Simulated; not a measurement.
# CrN: the effect of starting spin order

CrN:

```
Cr N
1.0
     0.00000    2.37642    2.37642
     2.37642    0.00000    2.37642
     2.37642    2.37642    0.00000
Cr N
1 1
Direct
  0.00000 0.00000 0.00000
  0.25000 0.25000 0.25000
```

The cell comes from a database or a generator and needn't be the stable form of this composition.

Alike in all runs:

| Quantity | Value |
| --- | --- |
| Program | unnamed code |
| Task | single point |
| Functional | PBE |
| Potentials or basis | built-in PAW |
| Cutoff | 420 eV (not typed: the program's choice for these potentials) |
| k mesh | 10 × 10 × 10 |
| Occupations | fermi-dirac, width 0.05 eV |

```csv
starting spin order,spin,starting moments,energy over the lowest run (meV/atom),final net moment (μB),final largest site moment (μB)
spin off,no spin polarisation,-,?,?,?
fm,"collinear spin, ferromagnetic start","[3.0, 0.0] μB",0.0,2.37,2.10
random,"collinear spin, random start","[-1.38, 0.0] μB",0.0,-2.37,2.10
"ferromagnetic start, larger moments","collinear spin, ferromagnetic start","[4.5, 0.0] μB",0.0,2.37,2.10
```

**Question.** What does the run with starting spin order spin off give?

**Answer.** Energy over the lowest run 337.7 meV/atom; final net moment 0.00 μB; final largest site moment 0.00 μB.

Caveats: a cell with one magnetic atom can't hold antiferromagnetic order, which such compounds often take (some runs).

Timing: 4 timed runs behind this (PBE single point; inputs of 2 atoms) took 2.4 to 5.7 s of wall time each, on 2 threads of Intel Xeon Platinum 8259CL (Skylake/Cascade Lake). Launch command: `dft run input.yaml --threads 2 --pin off --max-ram 5632MiB --backend cpu --events-out ev --progress --plain --runs-dir out`. The hosts were shared, so the times are rough. The program was a development build.
